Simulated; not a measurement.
input.yaml

```yaml
crystal:
  lattice:
    - [0.0, 1.9559695436, 1.9559695436]
    - [1.9559695436, 0.0, 1.9559695436]
    - [1.9559695436, 1.9559695436, 0.0]
  atoms:
    - { symbol: Mo, position: [0.0, 0.0, 0.0] }
hamiltonian:
  xc: rpbe
  pseudopotentials:
    kind: paw
    paw:
      Mo: "pseudopotentials/Mo.paw"
basis:
  ecutwfc: 420
  fft_grid_basis: typed
kpoints:
  mp_grid: { grid: [15, 15, 15], shift: [0, 0, 0] }
magnetization:
  spin_polarized: false
scf:
  occupations: { method: fermi_dirac, width: 0.1 }
  lower_state_search: "off"
output:
  stress: true
  write_density: true
  write_potential: true
  elf: true
  volumetric_format: npy
```

Output

```
Engine: dft, x86_64-unknown-linux-gnu
Pseudopotentials: kind: paw
Pseudopotential: Mo, paw, valence charge 14, recommended cutoff 420 eV (normal) 
Functional definition: RPBE
  parameter kappa = 0.804
  parameter beta = 0.06672455060314922
  exchange = rpbe_x(kappa = kappa, mu = beta*pi^2/3)
  correlation = pbe_c(beta = beta)
Crystal: 1 atoms, lattice volume = 14.966 Å³
Basis set: ecut = 420 eV, 283 PW (Γ)
Bands: 11, of which v1, the nominal top of the filled ones, is band 7 counted from 1 (6 counted from 0)
Symmetry: 48 space group operations
Space group: Fm-3m (ITA 225), of the structure as read, at distance tolerance 2.5e-5 Å
k-points: 120 of 3375
Non-local potential: Mo, projectors of the file, l = 0: 3, l = 1: 2, l = 2: 2, l = 3: 1
PAW form: soft (Blöchl's): semilocal exchange-correlation on the pseudo side does not see the compensation charge
PAW frozen core: Mo, regenerated for the run's functional, and the local potential with it (the file was generated under x = pbe(κ = 0.804, μ = 0.2195149727645171), c = pbe(β = 0.06672455060314922))
PAW one-centre angular grid: Mo, 590 points (default); XC on 64 Gauss nodes
Initial density: superposition of atomic densities (neutral atoms: chi_scale 0, normalization atom), corrected by the library's trained network
Initial wavefunctions: pseudopotential atomic-orbital guess
Functional: x = rpbe, c = pbe(β = 0.06672455060314922)
SCF iter   1: F=—  HF=-4962.542073 eV  |F-HF|=—  |Δ(HF+E_count)|=         —  Δρ=5.06e-3  dr2=3.39e-3  ethr=1.77e-3  ⟨swp⟩=5.0  Hψ=7737  notcnv=0
SCF iter   2: F=—  HF=-4962.540916 eV  |F-HF|=—  |Δ(HF+E_count)|=   1.16e-3  Δρ=1.60e-3  dr2=1.43e-4  ethr=2.42e-5  ⟨swp⟩=2.1  Hψ=2687  notcnv=0
SCF iter   3: F=—  HF=-4962.540916 eV  |F-HF|=—  |Δ(HF+E_count)|=   3.57e-7  Δρ=5.86e-4  dr2=1.72e-5  ethr=1.02e-6  ⟨swp⟩=1.0  Hψ=1319  notcnv=0
SCF iter   4: F=—  HF=-4962.540920 eV  |F-HF|=—  |Δ(HF+E_count)|=   4.03e-6  Δρ=3.17e-5  dr2=3.24e-8  ethr=1.23e-7  ⟨swp⟩=2.0  Hψ=1818  notcnv=0
iter 5 did not close the SCF: its close was put off for the readings that it lacked (scf_convergence_deferred on its scf_iter line)
SCF iter   5: F=-4962.540920 eV  HF=-4962.540920 eV  |F-HF|=2.96e-10  |Δ(HF+E_count)|=   9.57e-8  Δρ=3.75e-6  dr2=6.61e-10  ethr=2.32e-10  ⟨swp⟩=2.0  Hψ=2183  notcnv=0
SCF iter   6: F=-4962.540920 eV  HF=-4962.540920 eV  |F-HF|=0.00e0  |Δ(HF+E_count)|=  3.36e-10  Δρ=3.15e-7  dr2=3.85e-12  ethr=4.72e-12  ⟨swp⟩=4.1  Hψ=6138  notcnv=0
SCF 1 converged in 6 iterations: F = -4962.540920 eV  dr2 = 3.85e-12
SCF converged after 6 iterations
Free energy (F): -4962.540920 eV
Harris-Foulkes:  -4962.540920 eV  (|F-HF|=0.00e0)
Internal energy: -4962.500302 eV  (E = F + TS)
E sigma→0 (E₀):  -4962.520611 eV
Entropy (-TS):   -0.040618 eV (-40.618 meV/atom)
Fermi energy:    21.829918 eV
--- Per-component energies (eV) ---
  E_band       = -37.432085
  E_kinetic    = 444.019646
  E_local      = -754.296168  (includes V_loc(G=0)·N_el)
  E_nonlocal   = 142.784747
  E_hartree    = 251.981375
  E_xc         = -184.496316
  E_vxc        = -230.107828  (∫ρ·V_xc dr)
  E_paw        = -3208.491811  (= ΣΔE_a)
  E_vpaw       = -143.795293  (= ΣTr[D̂ρ^β])
  E_aug_tail   = 0.000046  (compensation charges beyond the density's cutoff)
  E_ewald      = -1653.910739
  E_core_change = -0.091083  (= ΣΔE_core)
  E_smearing   = -0.040618  (= −TS)
  E_closure    = 0.000000  (closes the sum)
  Σ components = -4962.540920   (vs F -4962.540920, Δ=0.00e0)
--- Stress (GPa, compression-positive) ---
       22.889839      -0.000000       0.000000
       -0.000000      22.889839       0.000000
       -0.000000       0.000000      22.889839
  P = ⅓ Tr σ = 22.8898 GPa (228.898 kbar)
--- Band table (eV; the first three rows and the last of 120) ---
  k-point 0: bands = ["-38.8785", "-12.0567", "-12.0567", "-12.0567", "14.9288", "21.0093", "21.0093", "21.0093", "23.9650", "23.9650", "34.8417"]
  k-point 1: bands = ["-38.8660", "-12.1316", "-12.0659", "-12.0659", "15.1241", "20.8736", "21.0987", "21.0987", "23.8894", "23.8894", "35.2185"]
  k-point 2: bands = ["-38.8305", "-12.3405", "-12.0918", "-12.0918", "15.6641", "20.5614", "21.3138", "21.3138", "23.7463", "23.7463", "36.1711"]
  k-point 119: bands = ["-38.4863", "-13.1498", "-13.0774", "-12.6382", "18.0701", "19.5348", "20.2438", "23.2614", "26.7479", "33.0344", "33.2803"]
```

The RPBE equation of state behind this took 1.3 s of wall time on 2 threads (processor not recorded). The program was a development build.
